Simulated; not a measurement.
All numbers below come from an electronic-structure code, DFT PBE, scalar-relativistic, plane waves, PAW. Settings of the last relaxation (3-atom cell): 420 eV, 18×18×8 k points, Gaussian smearing of 0.10 eV, no spin polarisation.

Formation energies are uncorrected and count from the elements' standard states at the same level.

Task: Suggest a trial structure for a trigonal metal that holds Ge and 1 more element, with a formation energy near −0.21 eV/atom and about 15 Å³ per atom, in a cell of 3 atoms. Its symmetry should be P-3m1 (No. 164).

Result: GeRh2, space group P-3m1 (No. 164). Around Ge lie 6 Rh at 2.51 Å and 6 Ge at 2.89 Å; Rh has 3 Ge at 2.51 Å and 9 Rh at 2.85–2.89 Å.

```
Ge Rh
1.0
     2.89140    0.00000    0.00000
    -1.44570    2.50402    0.00000
     0.00000    0.00000    6.04420
Ge Rh
1 2
Direct
  0.00000 0.00000 0.00000
  0.33333 0.66667 0.69060
  0.66667 0.33333 0.30940
```

* Volume per atom: 14.59 Å³
* Density: 10.57 g/cm³
* Formation energy: −0.21 eV/atom
* Gap on the 18×18×8 mesh of the 3-atom cell: 0 eV (a metal)

It was reached by relaxing an invented guess, and it needn't be the stable form of this composition. Other answers may fit too; this one was computed.

Symmetry constrained the relaxation, so the result can be a saddle point.

Wall-clock times with 3 atoms in the input, where recorded: PBE single point (2 runs), 1.8 to 6.3 s each; PBE cell relaxation (2 runs), 16 to 70 s each. They ran on one thread of Arm Neoverse V2. This isn't a like-for-like benchmark. The hosts were shared with other jobs. The program was a development build.
